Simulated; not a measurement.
input.yaml

```yaml
crystal:
  lattice:
    - [1.8799878575, 1.0854114956, 3.3276505507]
    - [-1.8799878575, 1.0854114956, 3.3276505507]
    - [0.0, -2.1708229912, 3.3276505507]
  atoms:
    - { symbol: As, position: [0.769512817, 0.769512817, 0.769512817] }
    - { symbol: As, position: [0.230487183, 0.230487183, 0.230487183] }
hamiltonian:
  xc: lda
  pseudopotentials:
    kind: paw
    paw:
      As: "pseudopotentials/As.paw"
basis:
  ecutwfc: 420
  fft_grid_basis: typed
kpoints:
  mp_grid: { grid: [10, 10, 10], shift: [0, 0, 0] }
magnetization:
  spin_polarized: false
scf:
  occupations: { method: gaussian, width: 1.0 }
  lower_state_search: "off"
output:
  stress: true
```

Output

```
Warning: the record states the generating functional pbe (its physics header spells it `PBE`), which answers neither for hamiltonian.xc's functional nor for the lda family's — results may be inconsistent (PPs are generated against a specific XC)
band count auto-derived: 20 (N_el = 30.0; filled up to band 15; 19 by the electrons, moments and atoms)
Engine: dft, aarch64-unknown-linux-gnu
Pseudopotentials: kind: paw
Pseudopotential: As, paw, valence charge 15, recommended cutoff 420 eV (normal) 
Functional definition: SPW92
  exchange = slater_x
  correlation = pw_c
Crystal: 2 atoms, lattice volume = 40.742 Å³
Basis set: ecut = 420 eV, 773 PW (Γ)
Bands: 20, of which v1, the nominal top of the filled ones, is band 15 counted from 1 (14 counted from 0)
Symmetry: 12 space group operations
Space group: R-3m (ITA 166), of the structure as read, at distance tolerance 3.4e-5 Å
k-points: 116 of 1000
Non-local potential: As, projectors of the file, l = 0: 2, l = 1: 2, l = 2: 3, l = 3: 1
PAW form: soft (Blöchl's): semilocal exchange-correlation on the pseudo side does not see the compensation charge
PAW frozen core: As, regenerated for the run's functional, and the local potential with it (the file was generated under x = pbe(κ = 0.804, μ = 0.2195149727645171), c = pbe(β = 0.06672455060314922))
PAW one-centre angular grid: As, 590 points (default); XC on 64 Gauss nodes
Initial density: superposition of atomic densities (neutral atoms: chi_scale 0, normalization atom), corrected by the library's trained network
Initial wavefunctions: pseudopotential atomic-orbital guess
Functional: x = slater, c = lda
SCF iter   1: F=—  HF=-9547.451346 eV  |F-HF|=—  |Δ(HF+E_count)|=         —  Δρ=5.08e-3  dr2=4.83e-3  ethr=1.77e-3  ⟨swp⟩=5.0  Hψ=10069  notcnv=0
SCF iter   2: F=—  HF=-9547.449452 eV  |F-HF|=—  |Δ(HF+E_count)|=   1.89e-3  Δρ=2.99e-3  dr2=1.91e-3  ethr=1.61e-5  ⟨swp⟩=1.3  Hψ=3451  notcnv=0
SCF iter   3: F=—  HF=-9547.448821 eV  |F-HF|=—  |Δ(HF+E_count)|=   6.31e-4  Δρ=4.31e-4  dr2=7.87e-5  ethr=6.37e-6  ⟨swp⟩=2.3  Hψ=2884  notcnv=0
SCF iter   4: F=—  HF=-9547.448777 eV  |F-HF|=—  |Δ(HF+E_count)|=   4.39e-5  Δρ=1.26e-4  dr2=5.41e-6  ethr=2.62e-7  ⟨swp⟩=2.4  Hψ=3530  notcnv=0
SCF iter   5: F=—  HF=-9547.448774 eV  |F-HF|=—  |Δ(HF+E_count)|=   2.92e-6  Δρ=2.23e-5  dr2=3.14e-7  ethr=1.80e-8  ⟨swp⟩=2.9  Hψ=4251  notcnv=0
SCF iter   6: F=-9547.448774 eV  HF=-9547.448774 eV  |F-HF|=2.35e-8  |Δ(HF+E_count)|=   7.02e-9  Δρ=5.88e-6  dr2=2.78e-8  ethr=3.33e-10  ⟨swp⟩=4.0  Hψ=8063  notcnv=0
SCF 1 converged in 6 iterations: F = -9547.448774 eV  dr2 = 2.78e-8
SCF converged after 6 iterations
Free energy (F): -9547.448774 eV
Harris-Foulkes:  -9547.448774 eV  (|F-HF|=2.35e-8)
Internal energy: -9547.168107 eV  (E = F + TS)
E sigma→0 (E₀):  -9547.308441 eV
Entropy (-TS):   -0.280667 eV (-140.333 meV/atom)
Fermi energy:    11.170050 eV
--- Per-component energies (eV) ---
  E_band       = -454.375490
  E_kinetic    = 207.373202
  E_local      = -3223.591693  (includes V_loc(G=0)·N_el)
  E_nonlocal   = -1330.768119
  E_hartree    = 1798.574571
  E_xc         = -158.740030
  E_vxc        = -160.098247  (∫ρ·V_xc dr)
  E_paw        = -3506.246878  (= ΣΔE_a)
  E_vpaw       = 455.564334  (= ΣTr[D̂ρ^β])
  E_aug_tail   = 0.000017  (compensation charges beyond the density's cutoff)
  E_ewald      = -3337.919638
  E_core_change = 4.150460  (= ΣΔE_core)
  E_smearing   = -0.280667  (= −TS)
  E_closure    = -0.000000  (closes the sum)
  Σ components = -9547.448774   (vs F -9547.448774, Δ=0.00e0)
--- Stress (GPa, compression-positive) ---
        0.129120       0.000000      -0.000000
        0.000000       0.129120      -0.000000
       -0.000000      -0.000000       0.608023
  P = ⅓ Tr σ = 0.2888 GPa (2.888 kbar)
```

Launched by

```sh
dft run input.yaml --threads 2 --pin off --max-ram 5120MiB --backend cpu --events-out ev --progress --plain --runs-dir out
```

On 2 threads of Arm Neoverse V1 (shared host) this took about 2.1 s of wall time and 4 s of CPU time, with 0.34 GiB at the peak.
